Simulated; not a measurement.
# Energy ranking of Ca3Zr3N2 structures

Method: DFT PBE, scalar-relativistic, plane waves, PAW. All cells share a 420 eV cutoff and Γ-centred k meshes spaced at most about 0.3 Å⁻¹ (about 0.25 or finer for metals, 2π included). No spin polarisation.

The zero of energy is the elements' standard structures at the same level (N₂ as a molecule); no fitted shifts are applied.

All energies are static (0 K, no zero-point motion). Larger cells and other orderings weren't all tried, so the list isn't exhaustive.

Invented guesses were relaxed alike, and ends that match in structure were merged. ΔE counts from the first row. Coordination counts Ca or Zr atoms around N (for each partner element, those within 1.25 times its shortest distance or 1.15 times the sum of covalent radii, where it is the nearest in units of that sum or under 1.3). The ends were matched against large subsets of the Crystallography Open Database and the Materials Project, so a missing match doesn't prove that a structure is unreported.

| # | reached from | type and space group | atoms | Å³/atom | coordination | ΔE (meV/atom) | gap on mesh (eV) | in databases |
| --- | --- | --- | --- | --- | --- | --- | --- | --- |
| 1 | a cell proposed by chemical analogy | P-3m1 (No. 164) | 8 | 22.3 | N 6 | 0 | 0.00 | no match |
| 2 | a cell proposed by chemical analogy | P4/mmm (No. 123) | 8 | 21.5 | N 6 | 21 | 0.00 | no match |
| 3 | a cell proposed by chemical analogy | P-3m1 (No. 164) | 8 | 21.5 | N 6 | 94 | 0.00 | no match |

The lowest: Space group P-3m1 (No. 164), trigonal, a = 3.453 Å, c = 17.299 Å. Ca on a site of symmetry 3m is surrounded by 6 Ca at 3.45 Å, 3 Zr at 3.59 Å, 3 Ca at 3.87 Å and 1 N at 3.99 Å; around Ca on a site of symmetry -3m lie 6 Ca at 3.45 Å and 6 Ca at 3.87 Å; Zr on a site of symmetry -3m is surrounded by 6 N at 2.40 Å, 6 Zr at 3.09 Å and 6 Zr at 3.45 Å; Zr on a site of symmetry 3m is surrounded by 3 N at 2.24 Å, 3 Zr at 3.09 Å, 6 Zr at 3.45 Å and 3 Ca at 3.59 Å; around N lie 3 Zr at 2.24 Å, 3 Zr at 2.40 Å, 9 N at 3.34–3.45 Å, 1 Zr at 3.70 Å and 1 Ca at 3.99 Å. Its energy over the elements is −0.70 eV/atom. A negative formation energy is needed for stability but isn't enough: competing phases decide. An observed structure of this formula, if there is one, may be missing.

```cif
data_structure
_symmetry_space_group_name_H-M 'P-3m1'
_symmetry_Int_Tables_number 164
_cell_length_a 3.4532
_cell_length_b 3.4532
_cell_length_c 17.2991
_cell_angle_alpha 90.000
_cell_angle_beta 90.000
_cell_angle_gamma 120.000
_cell_volume 178.64
loop_
_atom_site_label
_atom_site_type_symbol
_atom_site_symmetry_multiplicity
_atom_site_Wyckoff_symbol
_atom_site_fract_x
_atom_site_fract_y
_atom_site_fract_z
_atom_site_occupancy
Ca1 Ca 2 d 0.66667 0.33333 0.30843 1
Ca2 Ca 1 b 0.00000 0.00000 0.50000 1
Zr1 Zr 1 a 0.00000 0.00000 0.00000 1
Zr2 Zr 2 d 0.33333 0.66667 0.13615 1
N1 N 2 d 0.33333 0.66667 0.92240 1
```

The second: Space group P4/mmm (No. 123), tetragonal, a = 3.294 Å, c = 15.871 Å. Ca on a site of symmetry 4mm is surrounded by 1 N at 2.47 Å, 4 Ca at 3.29 Å and 4 Zr at 3.46 Å; Ca on a site of symmetry 4/mmm has 4 Ca at 3.29 Å; around Zr on a site of symmetry 4/mmm lie 2 N at 2.31 Å and 12 Zr at 3.21–3.29 Å; N is surrounded by 5 Zr at 2.31–2.33 Å and 1 Ca at 2.47 Å; 1 more site not described. Counting Ca or Zr atoms around N, the first and the second both have N 6. Cells relaxed within their symmetry can be saddle points.

```cif
data_structure
_symmetry_space_group_name_H-M 'P4/mmm'
_symmetry_Int_Tables_number 123
_cell_length_a 3.2939
_cell_length_b 3.2939
_cell_length_c 15.8708
_cell_angle_alpha 90.000
_cell_angle_beta 90.000
_cell_angle_gamma 90.000
_cell_volume 172.20
loop_
_atom_site_label
_atom_site_type_symbol
_atom_site_symmetry_multiplicity
_atom_site_Wyckoff_symbol
_atom_site_fract_x
_atom_site_fract_y
_atom_site_fract_z
_atom_site_occupancy
Ca1 Ca 2 g 0.00000 0.00000 0.69889 1
Ca2 Ca 1 d 0.50000 0.50000 0.50000 1
Zr1 Zr 1 a 0.00000 0.00000 0.00000 1
Zr2 Zr 2 h 0.50000 0.50000 0.86037 1
N1 N 2 g 0.00000 0.00000 0.14574 1
```

Some structure types and database cells were kept out of the candidates from the start, so a known form may be missing.
